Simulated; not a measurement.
Method: DFT PBE, scalar-relativistic, plane waves, PAW. Settings: cutoff 420 eV, Γ-centred meshes spaced at most about 0.3 Å⁻¹, and about 0.25 Å⁻¹ or finer for metals (2π included), Gaussian smearing. No spin polarisation.

All energies are static (0 K, no zero-point motion).

Question: Which of these relaxed structures of Sc2B2Sb is the lowest in energy?
1.

```xyz
5
Lattice="4.2803 0.0000 0.0000 -2.1401 3.7068 0.0000 0.0000 0.0000 5.2655" Properties=species:S:1:pos:R:3 pbc="T T T"
Sc    2.1401    1.2356    1.5184
Sc    0.0000    2.4712    3.7471
B     2.1401    1.2356    3.9313
B     0.0000    2.4712    1.3342
Sb    0.0000    0.0000    0.0000
```

2.

```xyz
5
Lattice="1.6245 0.9379 8.2342 -1.6245 0.9379 8.2342 0.0000 -1.8759 8.2342" Properties=species:S:1:pos:R:3 pbc="T T T"
Sc    0.0000    0.0000    1.6574
Sc    0.0000    0.0000   23.0451
B     0.0000    0.0000   16.5066
B     0.0000    0.0000    8.1959
Sb    0.0000    0.0000   12.3513
```

Answer: 2. The other, cell 1, lies 0.92 eV/atom higher. Forms: cell 2 R-3m; cell 1 P-3m1. Counting B or Sb atoms around Sc (for each partner element, those within 1.25 times its shortest distance or 1.15 times the sum of covalent radii, where it is the nearest in units of that sum or under 1.3; a plus sign parts groups by distance over the sum of covalent radii): cell 2 has Sc 9; cell 1 has Sc 7+1. Cell 2 holds B–B nets (shortest 1.88 Å); in cell 1 the shortest B–B distance is 3.58 Å. Both come from invented guesses.

These runs have no spin–orbit coupling, which can matter for Sb. Cells relaxed within their symmetry can be saddle points. Some candidate types were left out of the draw beforehand, so a known form may be missing.
